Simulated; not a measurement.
Energy ranking of ZrPdSe3 structures

The calculation used DFT PBE, scalar-relativistic, plane waves, PAW. All cells share a 420 eV cutoff and Γ-centred k meshes spaced at most about 0.3 Å⁻¹ (about 0.25 or finer for metals, 2π included). Spin is collinear in cells that carry moments; the others ran without spin or lost their moments.

Energies over the elements count from the elements' standard structures at the same level, with no fitted energy shifts.

Temperature and zero-point effects are left out. The comparison covers the computed candidates alone. The reference form of Se is held partly by dispersion forces, which this level lacks. The magnetic state reached may not be the lowest.

Invented guesses were relaxed alike, and ends that match in structure, energy and magnetic state were merged. ΔE counts from the first row. Coordination counts Se atoms around Pd and Zr (those within 1.25 times the shortest such distance or 1.15 times the sum of covalent radii; a plus sign parts nearer from farther groups; the shortest distance is added where it is long for a bond). The ends were matched against large subsets of the Crystallography Open Database and the Materials Project, so a missing match doesn't prove that a structure is unreported.

| # | reached from | type and space group | atoms | Å³/atom | coordination | ΔE (meV/atom) | gap on mesh (eV) | moments | in databases |
| --- | --- | --- | --- | --- | --- | --- | --- | --- | --- |
| 1 | PrBPt3 type (P4mm) | P4mm (No. 99) | 5 | 23.4 | Zr 4+4, Pd 5 | 0 | 0.00 | none | no match |
| 2 | CuAgF3 type (Pm-3m) | cubic perovskite, Pm-3m (No. 221) | 5 | 27.8 | Zr 6, Pd 12 from 3.7 Å | 443 | 0.00 | parallel, 0.4 μB | no match |
| 3 | DyRh3C type (Pm-3m) | cubic perovskite, Pm-3m (No. 221) | 5 | 22.9 | Zr 12, Pd 6 | 570 | 0.00 | none | no match |
| 4 | random cell | P4/mmm (No. 123) | 5 | 22.8 | Zr 10 from 3.6 Å, Pd 2 | 634 | 0.00 | none | no match |
| 5 | random cell | P6/mmm (No. 191) | 5 | 27.7 | Zr 12 from 3.8 Å, Pd 6 | 1124 | 0.00 | none | no match |

The lowest: Space group P4mm (No. 99), tetragonal, a = 4.085 Å, c = 7.001 Å. Zr has 4 Se at 2.77 Å and 4 Se at 3.07 Å; Pd has 5 Se at 2.51–2.58 Å; around Se on a site of symmetry 2mm lie 2 Pd at 2.58 Å, 2 Zr at 2.77 Å and 4 Se at 2.89 Å; around Se on a site of symmetry 4mm lie 1 Pd at 2.51 Å and 4 Zr at 3.07 Å. Its energy over the elements is −0.52 eV/atom. A negative formation energy is needed for stability but isn't enough: competing phases decide. An observed structure of this formula, if there is one, may be missing.

```cif
data_structure
_symmetry_space_group_name_H-M 'P 1'
_symmetry_Int_Tables_number 1
_cell_length_a 4.0849
_cell_length_b 4.0849
_cell_length_c 7.0007
_cell_angle_alpha 90.000
_cell_angle_beta 90.000
_cell_angle_gamma 90.000
_cell_volume 116.81
loop_
_atom_site_label
_atom_site_type_symbol
_atom_site_fract_x
_atom_site_fract_y
_atom_site_fract_z
_atom_site_occupancy
Zr1 Zr 0.00000 0.00000 0.17892 1
Pd1 Pd 0.50000 0.50000 0.67089 1
Se1 Se 0.00000 0.50000 0.44679 1
Se2 Se 0.50000 0.00000 0.44679 1
Se3 Se 0.50000 0.50000 0.02922 1
```

The second: Space group Pm-3m (No. 221), cubic, a = 5.179 Å. Zr has 6 Se at 2.59 Å; Pd has 12 Se at 3.66 Å (long contacts); Se has 2 Zr at 2.59 Å, 4 Pd at 3.66 Å and 8 Se at 3.66 Å. Counting Se atoms around Pd and Zr, the first has Zr 4+4, Pd 5 and the second has Zr 6, Pd 12 from 3.7 Å. Cells relaxed within their symmetry can be saddle points.

```
CELL_PARAMETERS angstrom
5.17906 0.00000 0.00000
0.00000 5.17906 0.00000
0.00000 0.00000 5.17906
ATOMIC_POSITIONS crystal
Zr 0.00000 0.00000 0.00000
Pd 0.50000 0.50000 0.50000
Se 0.50000 0.00000 0.00000
Se 0.00000 0.50000 0.00000
Se 0.00000 0.00000 0.50000
```

Some candidate types were left out of the draw beforehand, so a known form may be missing.
